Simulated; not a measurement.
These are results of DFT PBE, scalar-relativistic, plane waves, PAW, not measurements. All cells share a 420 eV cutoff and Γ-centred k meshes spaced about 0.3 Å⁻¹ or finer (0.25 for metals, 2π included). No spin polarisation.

These are static total energies at zero pressure.

Two relaxed structures of Ta₅Si₂Pd:

A.

Space group I4/mcm (No. 140). a = 10.141 Å, b = 10.141 Å, c = 5.149 Å, α = 90.00°, β = 90.00°, γ = 90.00°
```tsv
atom	site	symmetry	x	y	z
Ta	16k	m..	0.0770	0.2257	0.0000
Ta	4b	-42m	0.0000	0.5000	0.2500
Si	8h	m.2m	0.8364	0.3364	0.0000
Pd	4a	422	0.0000	0.0000	0.7500
```

B.

Space group I4/mcm (No. 140). a = 6.714 Å, b = 6.714 Å, c = 11.702 Å, α = 90.00°, β = 90.00°, γ = 90.00°
| atom | site | symmetry | x | y | z |
| --- | --- | --- | --- | --- | --- |
| Ta | 4c | 4/m.. | 0.0000 | 0.0000 | 0.0000 |
| Ta | 16l | ..m | 0.6617 | 0.1617 | 0.3500 |
| Si | 8h | m.2m | 0.3683 | 0.8683 | 0.0000 |
| Pd | 4a | 422 | 0.5000 | 0.5000 | 0.2500 |

Question: Which is lower in energy, and by how much?

Answer: B is lower, by 8 meV/atom. A has space group I4/mcm (No. 140), 16.5 Å³/atom and no gap on its mesh; B has space group I4/mcm (No. 140), 16.5 Å³/atom and no gap. Counting Pd or Ta atoms around Si (for each partner element, those within 1.25 times its shortest distance or 1.15 times the sum of covalent radii, where it is the nearest in units of that sum or under 1.3), A has Si 10 and B has Si 8. B holds Si–Si pairs (shortest 2.50 Å); in A the shortest Si–Si distance is 3.57 Å. Both come from trial cells of a structure search.

For metals, differences of a few meV/atom aren't resolved. These runs have no spin–orbit coupling, which can matter for Ta. Trial moments fell under 0.15 μB along the way in I4/mcm; another start might hold them. With atoms moved at random, B came back. A had no clear such test and can be a saddle point.

Wall time of the runs with 16 atoms in the input, where recorded: PBE single point (2 runs), 82 to 83 s each; PBE cell relaxation (2 runs), 7.8 to 8 min each. They ran on one thread of Intel Xeon Platinum 8375C (Ice Lake). Launch command: `dft run input.yaml --threads 1 --pin off --max-ram 2560MiB --backend cpu --events-out ev --progress --plain --runs-dir out`. The times give a sense of scale, and aren't a controlled comparison. The hosts were shared, and the program was a development build.
